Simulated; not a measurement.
**ZnSnN2: short molecular dynamics of a 16-atom cell**

How do the atoms of ZnSnN2 (ordering on wurtzite) move when started on their sites? Runs: r2SCAN, 30 steps of 3 fs under a Langevin thermostat at 1700 K; PBE, 40 steps of 2 fs at constant energy, with velocities drawn for 2200 K. The cell is a 2×2×1 supercell of the structure relaxed with r2SCAN.

Program: an electronic-structure code. Level of theory: DFT, plane waves, PAW, no spin polarisation. These are calculated values, not measurements.

### Step 1. The starting structure

The cell holds 16 atoms (N8Sn4Zn4): a = 6.777 Å, b = 6.777 Å, c = 5.465 Å, α = 90.00°, β = 90.00°, γ = 120.00°.

Structure file:

```xyz
16
Lattice="6.7769 0.0000 0.0000 -3.3885 5.8690 0.0000 0.0000 0.0000 5.4646" Properties=species:S:1:pos:R:3 pbc="T T T"
Zn    0.0000    1.9563   -0.0862
Sn    1.6942    0.9782    2.8093
N     0.0000    1.9563    2.0139
N     1.6942    0.9782    4.8259
Zn   -1.6942    4.8908   -0.0862
Sn    0.0000    3.9127    2.8093
N    -1.6942    4.8908    2.0139
N     0.0000    3.9127    4.8259
Zn    3.3885    1.9563   -0.0862
Sn    5.0827    0.9782    2.8093
N     3.3885    1.9563    2.0139
N     5.0827    0.9782    4.8259
Zn    1.6942    4.8908   -0.0862
Sn    3.3885    3.9127    2.8093
N     1.6942    4.8908    2.0139
N     3.3885    3.9127    4.8259
```

### Step 2. Run 1: r2SCAN

Contents of input.yaml:

```yaml
crystal:
  lattice:
    - [6.7769367386, 1.0e-10, 0.0]
    - [-3.3884683693, 5.8689993754, 0.0]
    - [0.0, 0.0, 5.4645745202]
  atoms:
    - { symbol: Zn, position: [0.1666666667, 0.3333333333, -0.0157691458] }
    - { symbol: Sn, position: [0.3333333333, 0.1666666667, 0.5141018759] }
    - { symbol: "N", position: [0.1666666667, 0.3333333333, 0.3685336929] }
    - { symbol: "N", position: [0.3333333333, 0.1666666667, 0.883133577] }
    - { symbol: Zn, position: [0.1666666667, 0.8333333333, -0.0157691458] }
    - { symbol: Sn, position: [0.3333333333, 0.6666666667, 0.5141018759] }
    - { symbol: "N", position: [0.1666666667, 0.8333333333, 0.3685336929] }
    - { symbol: "N", position: [0.3333333333, 0.6666666667, 0.883133577] }
    - { symbol: Zn, position: [0.6666666667, 0.3333333333, -0.0157691458] }
    - { symbol: Sn, position: [0.8333333333, 0.1666666667, 0.5141018759] }
    - { symbol: "N", position: [0.6666666667, 0.3333333333, 0.3685336929] }
    - { symbol: "N", position: [0.8333333333, 0.1666666667, 0.883133577] }
    - { symbol: Zn, position: [0.6666666667, 0.8333333333, -0.0157691458] }
    - { symbol: Sn, position: [0.8333333333, 0.6666666667, 0.5141018759] }
    - { symbol: "N", position: [0.6666666667, 0.8333333333, 0.3685336929] }
    - { symbol: "N", position: [0.8333333333, 0.6666666667, 0.883133577] }
kpoints:
  mp_grid: { grid: [3, 3, 2] }
hamiltonian:
  xc: r2scan
scf:
  occupations: { method: fermi_dirac, width: 0.146 }
md:
  ensemble: nvt_langevin
  temperature: 1700
  timestep: 3.0
  n_steps: 30
  initial_velocities: maxwell_boltzmann
  seed: 2339
```

Command:

```
> dft run input.yaml --threads 4 --pin off --max-ram 3686MiB --backend cpu --events-out ev --progress --plain --runs-dir out
```

Standard output:

```text
Warning: md: disabling space-group detection — thermal motion breaks the input geometry's symmetry, so no spatial operation reduces the k-mesh or symmetrises the density; time reversal is kept, so that k and −k are solved as one point where they differ and the mesh holds both, and exact exchange and, on two spinor components, a DFT+U term hold to it where the run has them: on two components no moment then forms, and a state that bears one, which a typed moment (crystal.atoms[].spin; refused beside efield: under a hybrid functional) reaches, can lie lower, under hf by electronvolts; crystal.symmetry.detect: false (a key that needs symmetry detection or time reversal refuses this as the deck is read) with time_reversal: false beside it drops time reversal too
Warning: RAYON_NUM_THREADS=4 ignored (pool sized by the plan → 4); use --threads N
band count auto-derived: 89 (N_el = 144.0; filled up to band 72; 88 by the electrons, moments and atoms)
Engine: dft, aarch64-unknown-linux-gnu
Pseudopotentials: kind: paw
Pseudopotential: Zn, paw, valence charge 12, recommended cutoff 500 eV (meta_gga), Zn.paw
Pseudopotential: Sn, paw, valence charge 14, recommended cutoff 500 eV (meta_gga), Sn.paw
Pseudopotential: N, paw, valence charge 5, recommended cutoff 500 eV (meta_gga), N.paw
Functional definition: r2SCAN
  parameter k0 = 0.174
  parameter k1 = 0.065
  parameter a1 = 4.9479
  exchange = r2scan_x(k0 = k0, k1 = k1, a1 = a1)
  correlation = r2scan_c
Crystal: 16 atoms, lattice volume = 217.347 Å³
Basis set: ecut = 500 eV, 5539 PW (Γ), exchange–correlation on 200×200×160 points (64 copies of the dense FFT grid, shifted against one another)
Bands: 89, of which v1, the nominal top of the filled ones, is band 72 counted from 1 (71 counted from 0)
Symmetry: 1 space group operations
k-points: 10 of 18 (time reversal used)
Non-local potential: Zn, projectors of the file, l = 0: 2, l = 1: 2, l = 2: 3, l = 3: 1
Non-local potential: Sn, projectors of the file, l = 0: 2, l = 1: 2, l = 2: 2, l = 3: 2
Non-local potential: N, projectors of the file, l = 0: 2, l = 1: 2, l = 2: 1
PAW form: soft (Blöchl's): semilocal exchange-correlation on the pseudo side does not see the compensation charge
PAW frozen core: Zn, regenerated for the run's functional (the file was generated under x = pbe(κ = 0.804, μ = 0.2195149727645171), c = pbe(β = 0.06672455060314922))
PAW frozen core: Sn, regenerated for the run's functional (the file was generated under x = pbe(κ = 0.804, μ = 0.2195149727645171), c = pbe(β = 0.06672455060314922))
PAW frozen core: N, regenerated for the run's functional (the file was generated under x = pbe(κ = 0.804, μ = 0.2195149727645171), c = pbe(β = 0.06672455060314922))
PAW one-centre angular grid: Zn, 590 points (default); XC on 261 of its mesh's 2673 points in the sphere
PAW one-centre angular grid: Sn, 590 points (default); XC on 249 of its mesh's 2787 points in the sphere
PAW one-centre angular grid: N, 302 points (default); XC on 160 Gauss nodes
Initial density: superposition of atomic densities (neutral atoms: chi_scale 0, normalization atom), corrected by the library's trained network
Initial wavefunctions: pseudopotential atomic-orbital guess
Functional: x = r2scan, c = r2scan; τ floored in thin density (d = 2e-4 eV/Å³)
SCF iter   1: F=—  HF=-40535.219927 eV  |F-HF|=—  |Δ(HF+E_count)|=         —  Δρ=1.65e-2  dr2=4.15e-1  dr2_τ=5.71e-1  ethr=1.77e-3  ⟨swp⟩=6.2  Hψ=3847  notcnv=0  defer=15
preconditioner: auto → Resta (q_TF=auto, 2.547 Å⁻¹)  ε∞=4.5  [insulator: Δε(μ)=1.087 eV  Ē_g=16.211 eV  σ=0.146 eV  W_gap=0.77  n_scr=70 (ndim 8)  ℏωp=30.2 eV  f_vac=0.014  D(μ)=0.67/eV (n_scr^D=0)  ε∞_Penn≈4.5]
SCF iter   2: F=—  HF=-40535.330366 eV  |F-HF|=—  |Δ(HF+E_count)|=   1.10e-1  Δρ=4.72e-3  dr2=4.06e-2  dr2_τ=3.41e-3  ethr=2.88e-4  ⟨swp⟩=2.0  Hψ=1561  notcnv=0  defer=54
SCF iter   3: F=—  HF=-40535.316941 eV  |F-HF|=—  |Δ(HF+E_count)|=   1.34e-2  Δρ=4.04e-3  dr2=2.39e-2  dr2_τ=3.59e-4  ethr=2.82e-5  ⟨swp⟩=2.0  Hψ=1260  notcnv=0  defer=54
SCF iter   4: F=—  HF=-40535.312664 eV  |F-HF|=—  |Δ(HF+E_count)|=   4.28e-3  Δρ=6.86e-4  dr2=9.98e-4  dr2_τ=1.82e-4  ethr=1.66e-5  ⟨swp⟩=2.0  Hψ=1222  notcnv=0  defer=54
SCF iter   5: F=—  HF=-40535.312743 eV  |F-HF|=—  |Δ(HF+E_count)|=   7.87e-5  Δρ=3.11e-4  dr2=1.62e-4  dr2_τ=2.36e-5  ethr=6.93e-7  ⟨swp⟩=2.0  Hψ=1281  notcnv=0  defer=54
SCF iter   6: F=—  HF=-40535.312784 eV  |F-HF|=—  |Δ(HF+E_count)|=   4.13e-5  Δρ=1.52e-4  dr2=3.65e-5  dr2_τ=1.92e-6  ethr=1.12e-7  ⟨swp⟩=2.0  Hψ=1271  notcnv=0  defer=54
SCF iter   7: F=—  HF=-40535.312799 eV  |F-HF|=—  |Δ(HF+E_count)|=   1.44e-5  Δρ=3.65e-5  dr2=3.14e-6  dr2_τ=1.04e-7  ethr=2.53e-8  ⟨swp⟩=2.0  Hψ=1246  notcnv=0  defer=54
SCF iter   8: F=—  HF=-40535.312729 eV  |F-HF|=—  |Δ(HF+E_count)|=   7.00e-5  Δρ=1.34e-5  dr2=4.24e-7  dr2_τ=4.46e-8  ethr=2.18e-9  ⟨swp⟩=2.0  Hψ=1370  notcnv=0  defer=54
SCF iter   9: F=—  HF=-40535.312729 eV  |F-HF|=—  |Δ(HF+E_count)|=   6.37e-8  Δρ=2.43e-6  dr2=1.70e-8  dr2_τ=1.48e-9  ethr=2.95e-10  ⟨swp⟩=2.0  Hψ=1316  notcnv=0  defer=54
SCF iter  10: F=-40535.312729 eV  HF=-40535.312729 eV  |F-HF|=4.05e-9  |Δ(HF+E_count)|=   4.85e-9  Δρ=1.37e-6  dr2=3.14e-9  dr2_τ=1.09e-10  ethr=1.11e-11  ⟨swp⟩=4.8  Hψ=3034  notcnv=0
SCF 1 converged in 10 iterations: F = -40535.312729 eV  dr2 = 3.14e-9
md step     0: t =     0.00 fs  T =  1593.7 K  F+E_penalty+E_count = -40535.31272855 eV  E_kin = 3.296130 eV  (10 SCF iters)
[... from here on, the SCF cycles and remarks between the steps are left out, and one step in 2 is shown ...]
md step     1: t =     3.00 fs  T =  1633.0 K  F+E_penalty+E_count = -40535.16647466 eV  E_kin = 3.377381 eV  (9 SCF iters)
md step     3: t =     9.00 fs  T =  1126.7 K  F+E_penalty+E_count = -40534.35469730 eV  E_kin = 2.330098 eV  (9 SCF iters)
md step     5: t =    15.00 fs  T =   905.6 K  F+E_penalty+E_count = -40533.77880631 eV  E_kin = 1.872829 eV  (8 SCF iters)
md step     7: t =    21.00 fs  T =   984.6 K  F+E_penalty+E_count = -40533.81957197 eV  E_kin = 2.036214 eV  (8 SCF iters)
md step     9: t =    27.00 fs  T =  1228.4 K  F+E_penalty+E_count = -40533.95318759 eV  E_kin = 2.540532 eV  (8 SCF iters)
md step    11: t =    33.00 fs  T =  1105.0 K  F+E_penalty+E_count = -40533.65637153 eV  E_kin = 2.285407 eV  (8 SCF iters)
md step    13: t =    39.00 fs  T =  1029.4 K  F+E_penalty+E_count = -40532.96415938 eV  E_kin = 2.129035 eV  (8 SCF iters)
md step    15: t =    45.00 fs  T =   853.0 K  F+E_penalty+E_count = -40532.34279584 eV  E_kin = 1.764231 eV  (8 SCF iters)
md step    17: t =    51.00 fs  T =   978.4 K  F+E_penalty+E_count = -40532.56428557 eV  E_kin = 2.023558 eV  (8 SCF iters)
md step    19: t =    57.00 fs  T =  1296.2 K  F+E_penalty+E_count = -40533.17671765 eV  E_kin = 2.680705 eV  (8 SCF iters)
md step    21: t =    63.00 fs  T =  1227.8 K  F+E_penalty+E_count = -40533.12552490 eV  E_kin = 2.539336 eV  (8 SCF iters)
[... 2 lines left out ...]
Step cancelled. What follows is not a result of the run: it is the report of the last solve that finished, which converged after 8 SCF iterations.
Free energy (F): -40533.125525 eV
Harris-Foulkes:  -40533.125525 eV  (|F-HF|=6.12e-9)
Internal energy: -40533.056541 eV  (E = F + TS)
E sigma→0 (E₀):  -40533.091033 eV
Entropy (-TS):   -0.068984 eV (-4.312 meV/atom)
Fermi energy:    10.469555 eV
--- Per-component energies (eV) ---
  E_band       = -107.935305
  E_kinetic    = 2310.831864
  E_local      = -11474.361269  (includes V_loc(G=0)·N_el)
  E_nonlocal   = 2716.662991
  E_hartree    = 5428.428958
  E_xc         = -2462.087334
  E_vxc        = -1296.655156  (∫ρ·V_xc dr)
  E_paw        = -25096.458045  (= ΣΔE_a)
  E_vpaw       = -3297.475323  (= ΣTr[D̂ρ^β])
  E_aug_tail   = -0.000082  (compensation charges beyond the density's cutoff)
  E_vtau       = 76.206441  (kinetic-family band-sum trace: ∫τ·v_τ [+ j·A + Jᵃ·Aᵃ] dr)
  E_ewald      = -11958.047911
  E_core_change = 1.974288  (= ΣΔE_core)
  E_smearing   = -0.068984  (= −TS)
  E_closure    = 0.000000  (closes the sum)
  Σ components = -40533.125525   (vs F -40533.125525, Δ=0.00e0)
--- Forces (eV/Å), atoms counted from 1 ---
  atom   1  Zn    -0.77970282    -0.38661060     1.01008919
  atom   2  Sn     3.18589782    -0.39770002    -0.93876151
  atom   3  N      1.29355682     1.25670661    -0.57005555
  atom   4  N      0.78456618    -0.20123837    -0.24852266
  atom   5  Zn     0.24528716     0.24053794     1.38564015
  atom   6  Sn     1.20691663    -0.67043255     0.25224252
  atom   7  N     -2.13969329     0.06114934    -0.67312862
  atom   8  N     -0.58266894    -0.50351924     0.19610557
  atom   9  Zn    -1.27671358     0.65949949    -0.91572583
  atom  10  Sn    -3.23753977     1.39866571     1.60308973
  atom  11  N      0.68091049    -0.81850980     0.51452523
  atom  12  N      1.12809330     0.06798969     0.17264370
  atom  13  Zn    -0.27313425     0.31248168    -1.19818924
  atom  14  Sn    -0.61603103     1.66354878     1.58974264
  atom  15  N      0.23065703    -2.06933834    -1.17323318
  atom  16  N      0.14958844    -0.61324696    -1.00648756
  max |Σ_I F_I| component: 2.54e-5 eV/Å
End of that report.
Error: SIGTERM received: cancelled by the caller after 1 completed SCF iterations
```

Wall time 7.6 min (4 threads of Arm Neoverse N1, shared host).

### Step 3. The trajectory

The run was stopped at its time limit after 21 steps, short of the number asked for. What follows covers the steps that were done.

One step in 2; energies are changes from step 0; msd is the mean square displacement from the start, the centre of mass held:

| time (fs) | T (K) | potential energy change (meV/atom) | msd Zn (Å²) | msd N (Å²) | msd Sn (Å²) |
| --- | --- | --- | --- | --- | --- |
| 0.0 | 1594 | 0.0 | 0.000 | 0.000 | 0.000 |
| 6.0 | 1206 | 32.5 | 0.003 | 0.006 | 0.002 |
| 12.0 | 977 | 83.1 | 0.011 | 0.014 | 0.006 |
| 18.0 | 952 | 97.6 | 0.022 | 0.016 | 0.011 |
| 24.0 | 1071 | 88.3 | 0.036 | 0.015 | 0.016 |
| 30.0 | 1247 | 89.5 | 0.050 | 0.020 | 0.021 |
| 36.0 | 1092 | 123.6 | 0.061 | 0.035 | 0.028 |
| 42.0 | 962 | 169.7 | 0.069 | 0.054 | 0.035 |
| 48.0 | 852 | 185.8 | 0.071 | 0.062 | 0.041 |
| 54.0 | 1128 | 150.7 | 0.068 | 0.053 | 0.047 |
| 60.0 | 1317 | 128.8 | 0.064 | 0.037 | 0.054 |
| 63.0 | 1228 | 136.7 | 0.063 | 0.032 | 0.057 |

time (fs), T (K) and a bar:
```
      0.0       1594 ############################
      3.0       1633 ##############################
      6.0       1206 ##############
      9.0       1127 ###########
     12.0        977 #####
     15.0        906 ##
     18.0        952 ####
     21.0        985 #####
     24.0       1071 ########
     27.0       1228 ##############
     30.0       1247 ###############
     33.0       1105 ##########
     36.0       1092 #########
     39.0       1029 #######
     42.0        962 ####
     45.0        853 
     48.0        852 
     51.0        978 #####
     54.0       1128 ###########
     57.0       1296 #################
     60.0       1317 ##################
     63.0       1228 ##############
```

Pair distribution over the second half of the run:

| r (Å) | g Zn–N | g Sn–N |
| --- | --- | --- |
| 0.68 | 0.00 | 0.00 |
| 0.84 | 0.00 | 0.00 |
| 1.00 | 0.00 | 0.00 |
| 1.16 | 0.00 | 0.00 |
| 1.32 | 0.00 | 0.00 |
| 1.48 | 0.00 | 0.00 |
| 1.64 | 0.00 | 0.00 |
| 1.80 | 0.56 | 0.17 |
| 1.96 | 6.26 | 3.64 |
| 2.12 | 4.50 | 6.36 |
| 2.28 | 1.17 | 2.11 |
| 2.44 | 0.32 | 0.00 |
| 2.60 | 0.00 | 0.00 |

First peaks of g(r) (not always the tallest), and, where a minimum follows, the mean number of second-named atoms round a first-named one up to the next minimum:

| pair | peak (Å) | height | minimum (Å) | neighbours |
| --- | --- | --- | --- | --- |
| Zn–N | 2.04 | 6.8 | - | - |
| Sn–N | 2.12 | 6.4 | 2.44 | 4.0 |

### Step 4. Positions and forces

Extended XYZ, with forces in eV/Å:

```xyz
16
Lattice="6.777 0.000 0.000 -3.388 5.869 0.000 0.000 0.000 5.465" Properties=species:S:1:pos:R:3:forces:R:3 pbc="T T T" time_fs=12.0 T=977 dE=1.3290
Zn   -0.041    2.004   -0.198    0.740   -0.103    1.143
Sn    1.622    1.025    2.862    0.939   -0.349   -1.494
N    -0.032    1.983    2.039    0.004   -0.155   -0.306
N     1.753    1.081    4.833   -0.305   -0.775    0.641
Zn   -1.726    4.951   -0.123    0.293   -0.185    0.087
Sn    0.001    3.943    2.823   -1.143   -0.580   -0.241
N    -1.695    4.890    1.927   -0.183    0.674    1.185
N     0.056    3.897    4.830   -0.464    1.011    0.063
Zn    3.455    1.941   -0.031    0.206   -0.164    0.054
Sn    5.045    0.901    2.794    0.697    3.384    0.801
N     3.461    2.079    2.117   -1.202   -3.382   -1.620
N     5.166    1.058    4.778   -0.959   -1.350    0.661
Zn    1.746    4.803   -0.048   -0.161    0.737   -0.091
Sn    3.431    3.864    2.806   -0.442    3.223    0.941
N     1.564    4.995    2.075    1.682   -3.020   -1.620
N     3.398    3.834    4.842    0.297    1.032   -0.206
16
Lattice="6.777 0.000 0.000 -3.388 5.869 0.000 0.000 0.000 5.465" Properties=species:S:1:pos:R:3:forces:R:3 pbc="T T T" time_fs=21.0 T=985 dE=1.4932
Zn   -0.052    2.062   -0.266    0.784   -0.318    1.540
Sn    1.552    1.056    2.893    1.782   -0.915   -1.284
N    -0.038    2.010    2.032   -0.597   -0.326   -0.229
N     1.785    1.124    4.875   -0.747   -0.849    0.039
Zn   -1.757    4.964   -0.169    0.620    0.136    0.617
Sn    0.009    3.950    2.823   -2.496   -0.743    0.616
N    -1.732    4.922    1.927   -0.047    0.385    1.288
N     0.056    3.957    4.879   -0.544    0.843   -0.829
Zn    3.496    1.931    0.009    0.057   -0.178   -0.102
Sn    5.021    0.873    2.794    1.239    2.438    1.301
N     3.461    1.965    2.093   -1.692   -0.617   -0.692
N     5.175    1.042    4.828   -0.705   -1.453   -0.335
Zn    1.778    4.765   -0.009   -0.265    0.880   -0.272
Sn    3.446    3.847    2.809   -0.494    1.327    0.448
N     1.518    4.931    2.056    2.986   -1.406   -1.360
N     3.429    3.830    4.873    0.119    0.795   -0.748
16
Lattice="6.777 0.000 0.000 -3.388 5.869 0.000 0.000 0.000 5.465" Properties=species:S:1:pos:R:3:forces:R:3 pbc="T T T" time_fs=30.0 T=1247 dE=1.4320
Zn   -0.061    2.120   -0.293    0.271   -0.548    1.662
Sn    1.478    1.066    2.924    2.330   -1.171   -0.554
N    -0.056    2.021    1.988   -1.131   -0.091    0.114
N     1.766    1.144    4.964   -0.958   -0.612   -1.221
Zn   -1.772    4.956   -0.235    0.930    0.868    1.385
Sn    0.001    3.955    2.834   -1.683    0.106   -0.246
N    -1.774    4.952    1.979    0.366   -0.027    0.760
N     0.025    4.065    4.881   -0.267   -0.215   -0.878
Zn    3.516    1.922    0.045   -0.111    0.005   -0.706
Sn    5.011    0.876    2.796    0.686    0.521    0.625
N     3.345    1.811    2.032   -0.531    1.153    0.756
N     5.165    0.929    4.869   -0.069   -0.154   -0.868
Zn    1.802    4.750    0.044   -0.213    0.743   -1.369
Sn    3.457    3.834    2.818   -1.001   -0.166   -0.575
N     1.601    4.819    1.948    1.808    0.127    1.474
N     3.464    3.893    4.847   -0.427   -0.541   -0.361
16
Lattice="6.777 0.000 0.000 -3.388 5.869 0.000 0.000 0.000 5.465" Properties=species:S:1:pos:R:3:forces:R:3 pbc="T T T" time_fs=42.0 T=962 dE=2.7145
Zn   -0.064    2.181   -0.298   -0.072   -0.809    1.737
Sn    1.386    1.057    2.963    2.393   -1.433   -1.257
N    -0.098    1.968    1.900   -1.304    0.930    0.764
N     1.720    1.159    4.932   -0.830   -0.391   -0.240
Zn   -1.772    4.924   -0.283    0.156    1.276    1.778
Sn   -0.007    3.962    2.856   -0.258    0.538   -2.085
N    -1.803    4.966    2.049    1.153   -0.374   -0.018
N    -0.002    4.201    4.847    0.291   -1.520   -0.112
Zn    3.515    1.888    0.095   -0.415    0.014   -1.098
Sn    5.015    0.899    2.807   -0.452   -0.701    0.061
N     3.174    1.735    2.052    1.724    1.057    0.605
N     5.116    0.749    4.892    0.416    2.206   -1.208
Zn    1.808    4.776    0.088    0.205   -0.189   -1.994
Sn    3.473    3.787    2.823   -0.547   -1.016   -3.133
N     1.862    4.692    1.941   -1.903    1.141    2.405
N     3.478    3.883    4.695   -0.557   -0.729    3.795
16
Lattice="6.777 0.000 0.000 -3.388 5.869 0.000 0.000 0.000 5.465" Properties=species:S:1:pos:R:3:forces:R:3 pbc="T T T" time_fs=54.0 T=1128 dE=2.4117
Zn   -0.046    2.181   -0.216   -0.535   -0.472    1.343
Sn    1.336    1.030    2.987    2.296   -0.980   -1.638
N    -0.208    1.971    1.937    0.257    1.202    0.545
N     1.597    1.126    4.940    0.171   -0.506    0.357
Zn   -1.744    4.900   -0.268   -0.571    0.910    1.568
Sn   -0.025    3.989    2.871    0.580   -0.002   -1.752
N    -1.729    4.944    2.146   -0.056   -0.280   -0.527
N     0.001    4.185    4.835    0.584   -1.342    0.825
Zn    3.511    1.819    0.127   -0.972    0.409   -1.120
Sn    5.069    0.877    2.826   -2.151   -0.412    0.576
N     3.085    1.761    2.078    2.248    0.392    0.448
N     5.060    0.800    4.883    0.704    1.421   -0.571
Zn    1.827    4.821    0.131    0.090   -0.262   -1.158
Sn    3.477    3.724    2.813    0.514   -0.871    0.265
N     1.936    4.743    2.111   -3.152    1.310   -0.356
N     3.434    3.835    4.798   -0.008   -0.519    1.194
16
Lattice="6.777 0.000 0.000 -3.388 5.869 0.000 0.000 0.000 5.465" Properties=species:S:1:pos:R:3:forces:R:3 pbc="T T T" time_fs=63.0 T=1228 dE=2.1872
Zn   -0.038    2.155   -0.134   -0.780   -0.387    1.010
Sn    1.317    1.003    2.992    3.186   -0.398   -0.939
N    -0.245    2.010    2.059    1.294    1.257   -0.570
N     1.515    1.022    4.987    0.785   -0.201   -0.249
Zn   -1.734    4.889   -0.232    0.245    0.241    1.386
Sn   -0.040    4.012    2.880    1.207   -0.670    0.252
N    -1.643    4.945    2.161   -2.140    0.061   -0.673
N     0.098    4.089    4.892   -0.583   -0.504    0.196
Zn    3.496    1.778    0.132   -1.277    0.659   -0.916
Sn    5.111    0.850    2.836   -3.238    1.399    1.603
N     3.171    1.811    2.098    0.681   -0.819    0.515
N     5.038    0.915    4.858    1.128    0.068    0.173
Zn    1.853    4.836    0.169   -0.273    0.312   -1.198
Sn    3.487    3.677    2.812   -0.616    1.664    1.590
N     1.773    4.859    2.208    0.231   -2.069   -1.173
N     3.425    3.823    4.943    0.150   -0.613   -1.006
```

(Part 1 of 2 ends here.)
